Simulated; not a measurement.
Method: DFT PBE, scalar-relativistic, plane waves, PAW. All cells share a 420 eV cutoff and Γ-centred k meshes spaced at most about 0.3 Å⁻¹ (about 0.25 or finer for metals, 2π included). No spin polarisation.

All energies are static (0 K, no zero-point motion).

Question: Order these relaxed structures of Sn5As3 by energy, lowest first, with the energy over the lowest of them.
A.

```
CELL_PARAMETERS angstrom
3.65406 0.00000 0.00000
0.00000 3.65406 0.00000
0.00000 0.00000 14.93185
ATOMIC_POSITIONS crystal
Sn 0.00000 0.00000 0.85234
Sn 0.00000 0.00000 0.14766
Sn 0.00000 0.00000 0.38787
Sn 0.00000 0.00000 0.61213
Sn 0.50000 0.50000 0.00000
As 0.50000 0.50000 0.23501
As 0.50000 0.50000 0.50000
As 0.50000 0.50000 0.76499
```

B.

```
CELL_PARAMETERS angstrom
3.98193 0.00000 0.00000
0.00000 4.71031 0.00000
0.00000 0.00000 10.71756
ATOMIC_POSITIONS crystal
Sn 0.00000 0.00000 0.50000
Sn 0.00000 0.00000 0.00000
Sn 0.50000 0.50000 0.00000
Sn 0.00000 0.50000 0.71967
Sn 0.00000 0.50000 0.28033
As 0.50000 0.00000 0.79277
As 0.50000 0.00000 0.20723
As 0.50000 0.50000 0.50000
```

Answer: A (0 meV/atom), B (22 meV/atom). Forms: A P4/mmm; B Pmmm. Counting As atoms around Sn (those within 1.25 times the shortest such distance or 1.15 times the sum of covalent radii; the shortest distance is added where it is long for a bond; a slash parts the counts of unlike sites): A has Sn 2 from 3.5 Å/4/4+4 from 3.1 Å; B has Sn 4/4 from 3.2 Å/6 from 3.1 Å/4+4 from 3.1 Å. Both come from invented guesses. The lowest form computed isn't among them: it has space group Pm-3m (No. 221), 25.7 Å³/atom and lies 108 meV/atom below the best shown. Even the lowest of the cells shown lies +0.12 eV/atom against the elements.

For metals, differences of a few meV/atom aren't resolved. In P4/mmm, Pmmm an odd number of electrons in the primitive cell allows no gap without spin; a larger cell or a magnetic state could open one. Cells relaxed within their symmetry can be saddle points. Some structure types and database cells were kept out of the candidates from the start, so a known form may be missing.
